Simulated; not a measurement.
All numbers below come from an electronic-structure code, DFT PBE, scalar-relativistic, plane waves, PAW. Cutoff 420 eV, Γ-centred meshes of about 0.25 Å⁻¹ or finer for metals and 0.3 Å⁻¹ for insulators (2π included), Gaussian smearing. No spin polarisation.

A search over trial structures of PtBr₂ gave this relaxed cell.

```xyz
3
Lattice="4.7573 -1.8153 -0.5135 4.7573 1.8153 -0.5135 -2.2910 0.0000 6.9291" Properties=species:S:1:pos:R:3 pbc="T T T"
Pt    0.0000    0.0000    0.0000
Br    4.7779    0.0000    1.1385
Br    2.4459    0.0000    4.7637
```

Wave vectors count in units of this cell's reciprocal vectors.

Question: Is it a true minimum?

Answer: No. The phonons on a 2×2×1 q mesh of the computed 3-atom cell go imaginary, to 25i cm⁻¹ at q = (0.00, -0.50, 0.00). With atoms moved at random and symmetry off, it falls by 10 meV/atom into P-1 (No. 2). Conventional cell: a = 5.624 Å, b = 6.901 Å, c = 7.022 Å, α = 81.9°, β = 70.7°, γ = 76.1°. Pt on its first site is surrounded by 4 Br at 2.45 Å; Pt on its second site is surrounded by 4 Br at 2.45 Å; Br on its first site is surrounded by 2 Pt at 2.45 Å; Br on its second site has 2 Pt at 2.45 Å.

```
Pt Br
1.0
     5.62361    0.00000    0.00000
     1.65976    6.69838    0.00000
     2.32371    0.44343    6.61110
Pt Br
2 4
Direct
  0.00000 0.00000 0.00000
  0.00000 0.50000 0.00000
  0.96126 0.72048 0.25893
  0.75518 0.26474 0.23168
  0.24482 0.73526 0.76832
  0.03874 0.27952 0.74107
```

No dispersion correction is applied, so the spacing and binding between layers, chains or molecules are poorly described. These runs have no spin–orbit coupling, which can matter for Pt.

Wall time of the runs, where recorded: PBE cell relaxation (2 runs, 3 to 6 atoms), 25 s to 3.8 min each on one thread; PBE phonon run, 5.2 min on 3 threads. They ran on Intel Xeon at 2.7 GHz. Launch command of the longest: `dft run input.yaml --threads 3 --pin off --max-ram 7680MiB --backend cpu --events-out ev --progress --plain --runs-dir out`. The times give a sense of scale, and aren't a controlled comparison. The hosts were shared with other jobs. The program was a development build.
